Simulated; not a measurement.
CeNiC2-type ThRhC2

Computed with an electronic-structure code (plane waves, PAW, 420 eV cutoff): PBEsol, scalar-relativistic, no spin polarisation, Γ-centred 8×8×8 mesh, 0.05 eV Gaussian smearing. The datasets are the program's generated set soft_2.

```
CELL_PARAMETERS angstrom
3.71285 0.00000 0.00000
0.00000 2.36347 3.21590
0.00000 -2.36347 3.21590
ATOMIC_POSITIONS crystal
Th 0.00000 0.00425 0.00425
Rh 0.50000 0.39507 0.39507
C 0.50000 0.55372 0.84976
C 0.50000 0.84976 0.55372
```

The start was a prototype's sites filled with these elements, not a measured cell.

Which orbitals carry the states at the Fermi level, and how many states are there?

Within 0.1 eV of it: Th 6d 42 %, C 2p 22 %, Rh 4d 19 % (shares among the projected shells). The Fermi level sits on a steep edge: the density of states is 1.4, 2.2 and 3.0 states/eV per cell at −0.1, 0 and +0.1 eV.

Density of states (tetrahedra, averaged over 0.5 eV; states/eV per cell of 4 atoms; energy in eV from the Fermi level; projections on Löwdin-orthogonalised atomic orbitals, summed over sites):

```
    E  total  Rh 4d  C 2p  Th 5f  Th 6d  C 2s
-7.60   0.40   0.07  0.20   0.00   0.03  0.04
-7.10   1.09   0.24  0.58   0.01   0.08  0.04
-6.60   2.73   0.84  1.39   0.03   0.18  0.07
-6.10   2.45   0.61  1.28   0.03   0.28  0.05
-5.60   3.12   0.75  1.70   0.06   0.34  0.08
-5.10   1.76   0.39  0.97   0.04   0.17  0.07
-4.60   0.82   0.33  0.31   0.02   0.08  0.02
-4.10   2.93   1.57  0.64   0.08   0.41  0.04
-3.60   3.94   2.47  0.60   0.12   0.45  0.06
-3.10   3.35   2.00  0.54   0.11   0.41  0.05
-2.60   2.91   1.77  0.54   0.10   0.32  0.04
-2.10   2.65   1.59  0.45   0.11   0.33  0.04
-1.60   2.89   1.50  0.64   0.20   0.34  0.05
-1.10   1.23   0.54  0.31   0.12   0.18  0.02
-0.60   0.79   0.22  0.20   0.07   0.25  0.01
-0.10   1.80   0.36  0.41   0.23   0.70  0.02
 0.40   1.78   0.25  0.32   0.40   0.71  0.02
 0.90   2.64   0.38  0.38   1.02   0.72  0.04
 1.40   4.73   0.48  0.40   2.90   0.68  0.07
 1.90   4.67   0.40  0.23   3.40   0.45  0.05
```

With 37 valence electrons in the calculation's cell and no magnetic order, the bands, two electrons each, can't all be full or empty: band theory demands a metal. (Only strong correlation, outside this picture, could make a Mott insulator of it.)

No spin–orbit coupling, a notable omission for heavy elements. Spin polarisation wasn't tried.

Time and hardware: a run of the PBEsol single point behind this (4 atoms in its input) took 20 s of wall time on 4 threads of Arm Neoverse V2, with a peak memory of 0.63 GiB. Launch command: `dft run input.yaml --threads 4 --pin off --max-ram 4096MiB --backend cpu --events-out ev --progress --plain --runs-dir out`. The host was shared with other jobs. The program was a development build.
